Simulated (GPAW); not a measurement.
# TiP (F-43m) in GPAW: reference runs

How does TiP come out in PBE? The cell is run as given.

All numbers are computed with GPAW 26.7.0; they aren't measurements. Logs are shortened: lines on timing, memory, paths and dates and some standing lists are left out, and cuts for length are marked. The log counts tension as positive stress, the text compression.

## 1. The crystal as given

Symmetry: F-43m, No. 216, cubic system. Conventional cell: a = 5.551 Å, b = 5.551 Å, c = 5.551 Å, α = 90.00°, β = 90.00°, γ = 90.00°. Ti (site symmetry -43m) has 4 P at 2.40 Å as nearest neighbours. P (site symmetry -43m) has 4 Ti at 2.40 Å as nearest neighbours.

The cell was built by a generator and needn't be a form met in nature.

## 2. Single point, PBE

Contents of run.py:

```python
from ase import Atoms
from ase.dft.bandgap import bandgap
from ase.io import write
from ase.units import GPa
from gpaw import GPAW, PW

atoms = Atoms(['Ti', 'P'],
              cell=[[0.0, 2.7753, 2.7753],
                    [2.7753, 0.0, 2.7753],
                    [2.7753, 2.7753, 0.0]],
              scaled_positions=[[0.5, 0.5, 0.5],
                                [0.25, 0.25, 0.25]],
              pbc=True)

calc = GPAW(mode=PW(600),
            xc='PBE',
            kpts={'size': (8, 8, 8), 'gamma': True},
            occupations={'name': 'fermi-dirac', 'width': 0.05},
            nbands=19,
            convergence={'density': 1e-05, 'energy': 1e-05},
            maxiter=150,
            txt='gpaw.txt')
atoms.calc = calc
energy = atoms.get_potential_energy()
forces = atoms.get_forces()
stress = atoms.get_stress()
calc.write('gs.gpw')
write('result.traj', atoms)
print(f'Energy: {energy:.6f} eV')
print('Forces (eV/A):')
print(forces.round(4))
print('Stress (GPa):', (stress / GPa).round(3))
print('Fermi level:', round(calc.get_fermi_level(), 4), 'eV')
print(f'Gap: {bandgap(calc)[0]:.4f} eV, direct: {bandgap(calc, direct=True)[0]:.4f} eV')
```

Potentials or basis: GPAW PAW data sets (gpaw-data 1.2.1), pw.

Run with:

```sh
> OMP_NUM_THREADS=1 python run.py
```

gpaw.txt:

```text
__  _  _
 | _ |_)|_||  |
 |__||  | ||/\| - 26.7.0

Input parameters:
  mode=PW(ecut=600.0),
  convergence={'density': 1e-05, 'energy': 1e-05},
  kpts=MonkhorstPack(size=(8, 8, 8), gamma=True),
  maxiter=150,
  nbands=19,
  occupations=Occupations(name='fermi-dirac', width=0.05),
  xc=XC(name='PBE')

Diagonalizing LCAO Hamiltonian
Converting LCAO to pw mode

           Ti

       P

Atoms  # Å, Bohr magnetons
|   | symbol |        x |        y |        z |    initial magnetic moments |
|---|--------|----------|----------|----------|-----------------------------|
| 0 |     Ti | 2.775300 | 2.775300 | 2.775300 | ( 0.0000,  0.0000,  0.0000) |
| 1 |      P | 1.387650 | 1.387650 | 1.387650 | ( 0.0000,  0.0000,  0.0000) |

Unit cell  # Å
| periodic |        x |        y |        z |  lengths |    angles |
|----------|----------|----------|----------|----------|-----------|
|      yes | 0.000000 | 2.775300 | 2.775300 | 3.924867 | 60.000000 |
|      yes | 2.775300 | 0.000000 | 2.775300 | 3.924867 | 60.000000 |
|      yes | 2.775300 | 2.775300 | 0.000000 | 3.924867 | 60.000000 |

Number of symmetries: 24
Symmetry operations  # r_c * U_cc + t_c -> r_c
|    | kind |            matrix            |
|----|------|------------------------------|
|  0 |  E   |  1, 0, 0,  0, 1, 0,  0, 0, 1 |
|  1 |  σ   |  1, 0, 0,  0, 0, 1,  0, 1, 0 |
|  2 |  σ   |  1, 0,-1,  0, 1,-1,  0, 0,-1 |
|  3 |  C3  |  1, 0,-1,  0, 0,-1,  0, 1,-1 |
|  4 |  C3  |  1,-1, 0,  0,-1, 1,  0,-1, 0 |
|  5 |  σ   |  1,-1, 0,  0,-1, 0,  0,-1, 1 |
|  6 |  σ   |  0, 1, 0,  1, 0, 0,  0, 0, 1 |
|  7 |  C3  |  0, 1, 0,  0, 0, 1,  1, 0, 0 |
|  8 |  C2  |  0, 1,-1,  1, 0,-1,  0, 0,-1 |
|  9 |  S4  |  0, 1,-1,  0, 0,-1,  1, 0,-1 |
| 10 |  C3  |  0, 0, 1,  1, 0, 0,  0, 1, 0 |
| 11 |  σ   |  0, 0, 1,  0, 1, 0,  1, 0, 0 |
| 12 |  S4  |  0, 0,-1,  1, 0,-1,  0, 1,-1 |
| 13 |  C3  |  0, 0,-1,  0, 1,-1,  1, 0,-1 |
| 14 |  S4  |  0,-1, 1,  1,-1, 0,  0,-1, 0 |
| 15 |  C2  |  0,-1, 1,  0,-1, 0,  1,-1, 0 |
| 16 |  C3  |  0,-1, 0,  1,-1, 0,  0,-1, 1 |
| 17 |  S4  |  0,-1, 0,  0,-1, 1,  1,-1, 0 |
| 18 |  S4  | -1, 1, 0, -1, 0, 1, -1, 0, 0 |
| 19 |  C3  | -1, 1, 0, -1, 0, 0, -1, 0, 1 |
| 20 |  C3  | -1, 0, 1, -1, 1, 0, -1, 0, 0 |
| 21 |  S4  | -1, 0, 1, -1, 0, 0, -1, 1, 0 |
| 22 |  σ   | -1, 0, 0, -1, 1, 0, -1, 0, 1 |
| 23 |  C2  | -1, 0, 0, -1, 0, 1, -1, 1, 0 |

BZ-sampling:
  Number of BZ points: 512
  Number of IBZ points: 29

  Monkhorst-Pack size: [8, 8, 8]
  Monkhorst-Pack shift: [0.0625, 0.0625, 0.0625]

K-points  # in reciprocal-cell coordinates
|     |                                coordinates |     weight |
|-----|--------------------------------------------|------------|
|   0 | (  0.00000000,   0.00000000,   0.00000000) | 0.00195312 |
|   1 | (  0.12500000,   0.12500000,   0.00000000) | 0.01171875 |
|   2 | (  0.12500000,   0.12500000,   0.12500000) | 0.01562500 |
|   3 | (  0.25000000,   0.12500000,   0.12500000) | 0.02343750 |
|   4 | (  0.25000000,   0.25000000,   0.00000000) | 0.01171875 |
|   5 | (  0.25000000,   0.25000000,   0.12500000) | 0.04687500 |
|   6 | (  0.25000000,   0.25000000,   0.25000000) | 0.01562500 |
|   7 | (  0.37500000,   0.25000000,  -0.37500000) | 0.04687500 |
|   8 | (  0.37500000,   0.25000000,   0.12500000) | 0.04687500 |
|   9 | (  0.37500000,   0.25000000,   0.25000000) | 0.04687500 |
| ... |                                            |            |
|  28 | (  0.50000000,   0.50000000,   0.50000000) | 0.00781250 |

Plane wave coefficients: 1458
Cutoff: 600.0 eV

Spin-components: 1 (collinear spins)
Bands:           19
Projectors:      11
Spin-degeneracy: 2
Datatype:        complex128

Parallelization:
  kpt:    1
  domain: 1
  band:   1

Density:
  Valence electrons: 17.0
  Components: 1
  Grid points: [24 24 24]
  Charge: 0.0  # |e|

Potential:
  Grid points: [24 24 24]

species:
  Ti:
    name:    Titanium
    Z:       22.0
    valence: 12
    core:    10
    charge:  0.0  # [|e|]
    compensation charges:
      type: gauss
      rc: 0.38  # [Å]
      lmax: 2
    cutoffs:
      filter: 2.23  # [Å]
      core: 1.02  # [Å]
    projectors
    | kind |    occ | energy [eV] | rcut [Å] |
    |------|--------|-------------|----------|
    |   3s |  2.000 |     -62.623 |    1.270 |
    |   4s |  2.000 |      -4.466 |    1.270 |
    |   3p |  6.000 |     -38.862 |    1.058 |
    |   4p |  0.000 |      -1.466 |    1.058 |
    |   3d |  2.000 |      -4.258 |    1.058 |
    |    d |        |      22.953 |    1.058 |

    Using partial waves for Ti as LCAO basis

  P:
    name:    Phosphorus
    Z:       15.0
    valence: 5
    core:    10
    charge:  0.0  # [|e|]
    compensation charges:
      type: gauss
      rc: 0.30  # [Å]
      lmax: 2
    cutoffs:
      filter: 1.69  # [Å]
      core: 1.81  # [Å]
    projectors
    | kind |    occ | energy [eV] | rcut [Å] |
    |------|--------|-------------|----------|
    |   3s |  2.000 |     -13.968 |    0.953 |
    |   3p |  3.000 |      -5.506 |    0.953 |
    |    s |        |      13.244 |    0.953 |
    |    p |        |      21.705 |    0.953 |
    |    d |        |       0.000 |    0.953 |

    Using partial waves for P as LCAO basis

Reference energy: -32526.927940  # eV

eigensolver:
  PPCG
  Converge bands: occupied
  niter=2

density mixing:
  MSR1-Mixer
  Pratt-step length: 0.05
  Maximum mixing coefficient: 0.75
  Old densities: 10
  SVD Regularization: 0.005
  Good broyden scale: 1.0
  Trust region scale: 1.0
  Backstep threshold: 4.0
  History deletion threshold: 6.0
  Fourier metric: weight=20.0, sigma=0.015

occupation numbers:
  Fermi-Dirac:
    width: 0.0500  # eV

poisson solver:
  ecut: 4800.0  # eV

xc functional:
  name: PBE with 2 nearest neighbor stencil

convergence criteria:
- Maximum integral of absolute [dens]ity change: 1e-05 electrons / valence electron
- Maximum [total energy] change in last 3 cyles: 1e-05 eV / valence electron
- Maximum integral of absolute [eigenst]ate change: 4e-08 eV^2 / valence electron
maximum number of iterations: 150

SCF iterations
|iter     | |      energy | eigst |  dens |
|---------|-|-------------|-------|-------|
|iter:   1| |  -13.571895 | -0.12 |       |
|iter:   2| |  -13.390080 | -2.45 | -1.00 |
|iter:   3| |  -13.050998 | -1.78 | -1.06 |
|iter:   4| |  -13.052454 | -2.84 | -1.48 |
|iter:   5| |  -13.052749 | -3.17 | -1.73 |
|iter:   6| |  -13.053233 | -4.11 | -2.34 |
|iter:   7| |  -13.053223 | -5.41 | -3.04 |
|iter:   8| |  -13.053231c| -6.11 | -3.62 |
|iter:   9| |  -13.053231c| -7.81c| -4.51 |
|iter:  10| |  -13.053231c| -8.08c| -4.96 |
|iter:  11| |  -13.053231c| -8.90c| -6.18c|

Converged in 11 steps
Energy contributions relative to reference atoms: (reference = -32526.927940)

Energy contributions:
  Kinetic:          14.531035
  Coulomb:         -15.019876
  Zero:             -0.011372
  External:          0.000000
  Xc:              -12.544721
  Entropy:          -0.016595
  Spinorbit:         0.000000
  ----------------------------
  Free energy:     -13.061529
  Extrapolated:    -13.053231

dipole moment: (-3.355750, -3.355750, -3.355750)  # |e|*Ang

Fermi level: 5.598
Eigenvalues  # (at kpt = [0.000, 0.000, 0.000])
| band index |      eig [eV] | occ [0-2] |
|------------|---------------|-----------|
|          0 |       -51.855 |     2.000 |
|          1 |       -28.116 |     2.000 |
|          2 |       -28.116 |     2.000 |
|          3 |       -28.116 |     2.000 |
|          4 |        -5.493 |     2.000 |
|          5 |         2.887 |     2.000 |
|          6 |         2.887 |     2.000 |
|          7 |         2.887 |     2.000 |
|          8 |         6.064 |     0.000 |
|          9 |         6.064 |     0.000 |
|         10 |         9.178 |     0.000 |
|         11 |        10.381 |     0.000 |
|         12 |        10.381 |     0.000 |
|         13 |        10.381 |     0.000 |
|         14 |        13.051 |     0.000 |
|         15 |        13.051 |     0.000 |
|        ... |               |           |
|         18 |        17.812 |     0.000 |

No gap
No difference between direct/indirect transitions

Forces  # eV/Ang
|        x |        y |       z |
|----------|----------|---------|
|  0.00000 | -0.00000 | 0.00000 |  # Ti   0
| -0.00000 | -0.00000 | 0.00000 |  # P    1

Stress tensor  # eV/Ang^3
|         x |        y |         z |
|-----------|----------|-----------|
|  0.000708 | 0.000000 | -0.000000 |
|  0.000000 | 0.000708 |  0.000000 |
| -0.000000 | 0.000000 |  0.000708 |

# Writing to gs.gpw (mode='')
```

It took 20 s on 1 thread of Arm Neoverse V1, shared host; peak memory 0.16 GiB.

Results:

```
Free energy            : -13.0615 eV
Pressure               : -0.1 GPa
Band gap on the k mesh : none (metal or under the smearing width)
```
